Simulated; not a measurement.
AlGa3N4, ordered on the zincblende lattice (Amm2) with 8 atoms a cell: a relaxation of cell and atoms (r2SCAN). It starts from the PBE minimum.

```yaml
crystal:
  lattice:
    - [3.1911182051, 0.0, 0.0]
    - [0.0, 3.1912949601, 4.5092891023]
    - [0.0, -3.1912949601, 4.5092891023]
  atoms:
    - { symbol: Al, position: [0.0, 0.0003584826, 0.0003584826] }
    - { symbol: Ga, position: [0.5, 0.0004159687, 0.4996521435] }
    - { symbol: Ga, position: [0.5, 0.4996521435, 0.0004159687] }
    - { symbol: Ga, position: [0.0, 0.499646254, 0.499646254] }
    - { symbol: "N", position: [0.5, 0.1193085094, 0.1193085094] }
    - { symbol: "N", position: [0.0, 0.1222605441, 0.6335021894] }
    - { symbol: "N", position: [0.0, 0.6335021894, 0.1222605441] }
    - { symbol: "N", position: [0.5, 0.6248559083, 0.6248559083] }
kpoints:
  mp_grid: { grid: [8, 4, 4] }
hamiltonian:
  xc: r2scan
scf:
  occupations: { method: fermi_dirac, width: 0.02 }
relax:
  f_tol: 0.005
  cell: {}
output:
  write_density: true
  write_potential: true
  elf: true
  volumetric_format: npy
```

The trajectory has 5 recorded frames, each with fractional positions and then forces in eV/Å along x, y and z. The last, and any step after a large change of cell, is solved on a basis re-selected at its cell; pressure is positive in compression.

Step 1: energy 0.0 meV/atom from step 1, largest force component 0.090 eV/Å, pressure -5.77 GPa; a = 3.191 Å, b = 5.524 Å, c = 5.524 Å, α = 70.58°, β = 90.00°, γ = 90.00°
```
Al 0.0000 0.0004 0.0004     0.000   0.000  -0.007
Ga 0.5000 0.0004 0.4997     0.000  -0.012   0.001
Ga 0.5000 0.4997 0.0004     0.000   0.012   0.001
Ga 0.0000 0.4996 0.4996     0.000   0.000   0.008
N  0.5000 0.1193 0.1193     0.000   0.000   0.090
N  0.0000 0.1223 0.6335     0.000   0.066  -0.047
N  0.0000 0.6335 0.1223     0.000  -0.066  -0.047
N  0.5000 0.6249 0.6249     0.000   0.000   0.002
```

Step 2: energy -5.6 meV/atom from step 1, largest force component 0.011 eV/Å, pressure -2.29 GPa; a = 3.171 Å, b = 5.489 Å, c = 5.489 Å, α = 70.58°, β = 90.00°, γ = 90.00°
```
Al 0.0000 0.0004 0.0004     0.000   0.000  -0.004
Ga 0.5000 0.0004 0.4996     0.000  -0.003   0.000
Ga 0.5000 0.4996 0.0004     0.000   0.003   0.000
Ga 0.0000 0.4996 0.4996     0.000   0.000   0.003
N  0.5000 0.1197 0.1197     0.000   0.000   0.011
N  0.0000 0.1224 0.6330     0.000   0.007  -0.006
N  0.0000 0.6330 0.1224     0.000  -0.007  -0.006
N  0.5000 0.6249 0.6249     0.000   0.000   0.002
```

Step 3: energy -6.6 meV/atom from step 1, largest force component 0.008 eV/Å, pressure +0.11 GPa; a = 3.158 Å, b = 5.467 Å, c = 5.467 Å, α = 70.57°, β = 90.00°, γ = 90.00°
```
Al 0.0000 0.0004 0.0004     0.000   0.000  -0.003
Ga 0.5000 0.0005 0.4996     0.000  -0.003   0.000
Ga 0.5000 0.4996 0.0005     0.000   0.003   0.000
Ga 0.0000 0.4996 0.4996     0.000   0.000   0.002
N  0.5000 0.1197 0.1197     0.000   0.000  -0.008
N  0.0000 0.1225 0.6328     0.000  -0.006   0.005
N  0.0000 0.6328 0.1225     0.000   0.006   0.005
N  0.5000 0.6249 0.6249     0.000   0.000  -0.001
```

Step 4: energy -6.6 meV/atom from step 1, largest force component 0.001 eV/Å, pressure 0.00 GPa; a = 3.159 Å, b = 5.468 Å, c = 5.468 Å, α = 70.57°, β = 90.00°, γ = 90.00°
```
Al 0.0000 0.0003 0.0003     0.000   0.000   0.000
Ga 0.5000 0.0005 0.4996     0.000   0.000   0.000
Ga 0.5000 0.4996 0.0005     0.000   0.000   0.000
Ga 0.0000 0.4997 0.4997     0.000   0.000   0.000
N  0.5000 0.1197 0.1197     0.000   0.000  -0.001
N  0.0000 0.1224 0.6329     0.000  -0.001   0.001
N  0.0000 0.6329 0.1224     0.000   0.001   0.001
N  0.5000 0.6249 0.6249     0.000   0.000   0.000
```

Step 5: energy -6.5 meV/atom from step 1, largest force component 0.001 eV/Å, pressure -0.01 GPa; a = 3.159 Å, b = 5.468 Å, c = 5.468 Å, α = 70.57°, β = 90.00°, γ = 90.00°
```
Al 0.0000 0.0003 0.0003     0.000   0.000  -0.001
Ga 0.5000 0.0005 0.4996     0.000   0.000   0.000
Ga 0.5000 0.4996 0.0005     0.000   0.000   0.000
Ga 0.0000 0.4997 0.4997     0.000   0.000   0.000
N  0.5000 0.1197 0.1197     0.000   0.000  -0.001
N  0.0000 0.1224 0.6329     0.000  -0.001   0.001
N  0.0000 0.6329 0.1224     0.000   0.001   0.001
N  0.5000 0.6249 0.6249     0.000   0.000   0.000
```

In 4 steps the volume changed by -3.0 %; between the first SCF and the last, each on a basis chosen for its cell, the energy fell by 6.5 meV an atom. Final cell: space group Amm2 (No. 38), orthorhombic; conventional cell a = 3.159 Å, b = 6.317 Å, c = 8.927 Å, 11.13 Å³ an atom. Al is surrounded by 4 N at 1.89–1.91 Å; Ga is surrounded by 4 N at 1.94–1.96 Å; Ga is surrounded by 4 N at 1.94–1.95 Å; N is surrounded by 2 Al at 1.91 Å and 2 Ga at 1.96 Å; N is surrounded by 1 Al at 1.89 Å and 3 Ga at 1.95 Å; N is surrounded by 4 Ga at 1.94 Å.

Command: `dft run input.yaml --threads 2 --pin off --max-ram 18432MiB --backend cpu --events-out ev --progress --plain --runs-dir out`.

Q: What wall time did it need on 2 threads of AMD EPYC 7R13 Processor (Zen 3), on a shared host, and what peak of host memory did it reach?

A: About 43 s, with a peak of 0.69 GiB.

No spin polarisation. The prototype was imposed, so other structures may be more stable.
